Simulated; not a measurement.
**Ga3SbAs2 under compression: one row to predict**

The cell was found from a structure generator's guess, not taken from experiment.

All numbers below come from an electronic-structure code, DFT PBE, scalar-relativistic, plane waves, PAW. Plane waves to 420 eV, a 12×12×4 mesh through Γ for the 6-atom cell and 0.10 eV Gaussian smearing; no spin polarisation.

```
Ga Sb As
1.0
     4.17765    0.00000    0.00000
    -2.08882    3.61795    0.00000
     0.00000    0.00000   10.23895
Ga Sb As
3 1 2
Cartesian
  0.0000 0.0000 0.1403
  2.0888 1.2060 3.4100
  0.0000 2.4120 6.6976
  0.0000 2.4120 9.3811
  0.0000 0.0000 2.6221
  2.0888 1.2060 5.9059
```

The cell was set to several volumes, with shape and atoms relaxed at each where symmetry leaves them free. Pressure is positive in compression, and energies count from the lowest row. No row has a gap on its mesh.

| row | V (Å³/atom) | P (GPa) | ΔE (meV/atom) |
| --- | --- | --- | --- |
| 1 | 22.698 | 9.25 | 79.1 |
| 2 | 23.471 | 6.31 | 41.8 |
| 3 | 24.245 | ? | ? |
| 4 | 25.019 | 1.76 | 4.1 |
| 5 | 25.793 | 0.00 | 0.0 |
| 6 | 26.567 | -1.48 | 3.7 |
| 7 | 27.340 | -2.72 | 13.9 |
| 8 | 28.372 | -4.07 | 35.9 |

Q: Find B = −V·ΔP/ΔV from rows 4 and 6 and from rows 1 and 2, and from the two its slope B′ and its value B0 at zero pressure.

A: Rows 4 and 6 give −(25.019 + 26.567)/2 × (-1.48 − (1.76))/(26.567 − 25.019) = 54.0 GPa at a mean pressure of 0.14 GPa. Rows 1 and 2 give −(22.698 + 23.471)/2 × (6.31 − (9.25))/(23.471 − 22.698) = 87.8 GPa at a mean pressure of 7.78 GPa. So B′ = (87.8 − 54.0)/(7.78 − (0.14)) = 4.42 and B0 = 54.0 − 4.42 × (0.14) = 53.4 GPa. A third-order Birch–Murnaghan fit to all the energies gives B0 = 53.5 GPa and B′ = 4.7.

Q: Estimate the pressure and energy of row 3.

A: From row 5, V0 = 25.793 × (1 + (0.00)/53.4) = 25.793 Å³/atom. Murnaghan's form P = (B0/B′)·[(V0/V)^B′ − 1] gives (53.4/4.42) × [(25.793/24.245)^4.42 − 1] = 3.80 GPa; the computed pressure is 3.84 GPa, so the estimate is off by -0.04 GPa. The work of compression from row 4, with the mean of the two pressures, gives ΔE = 4.1 + (3.80 + 1.76)/2 × (25.019 − 24.245)/160.2 × 1000 = 17.5 meV/atom (1 eV/Å³ = 160.2 GPa); the computed value is 17.5 meV/atom.

These runs have no spin–orbit coupling, which can matter for Sb. The zero gap may come from the functional, which often closes small gaps. All volumes keep the k mesh of the relaxed cell. A later test with randomly moved atoms came back to the same energy, though modes that don't fit the test's cell weren't probed.

The compression curve is smooth, and Ga3SbAs2 stiffens from 54.0 GPa near equilibrium to 87.8 GPa in the most compressed interval. The cell is an ordered, zinc-blende-derived stacking of tetrahedral Ga–As and Ga–Sb bonds. Shortening these bonds steepens the overlap repulsion faster than it adds covalent attraction, hence the rising modulus. The slope from finite differences falls below the fitted 4.7 probably because B′ itself declines under pressure.

A mixed crystal should lie between GaSb and GaAs in stiffness, yet the fitted 53.5 GPa is slightly below even the measured value for GaSb. PBE's tendency to make such bonds too long and too soft is the likely cause. Both parent compounds are semiconductors, so the missing gap is no good evidence of a metal; the layered anion order may narrow the gap further. The smooth curve follows a single structural family and doesn't exclude a transition to a denser, more highly coordinated phase within this pressure range.

Wall time of the runs with 6 atoms in the input, where recorded: PBE cell relaxation, 20 s; PBE fixed-volume relaxation (7 runs), 31 to 48 s each. They ran on 4 threads of Intel Xeon Platinum 8375C (Ice Lake). Launch command: `dft run input.yaml --threads 4 --pin off --max-ram 8192MiB --backend cpu --events-out ev --progress --plain --runs-dir out`. This isn't a like-for-like benchmark. The hosts were shared, so the times are rough. The program was a development build.
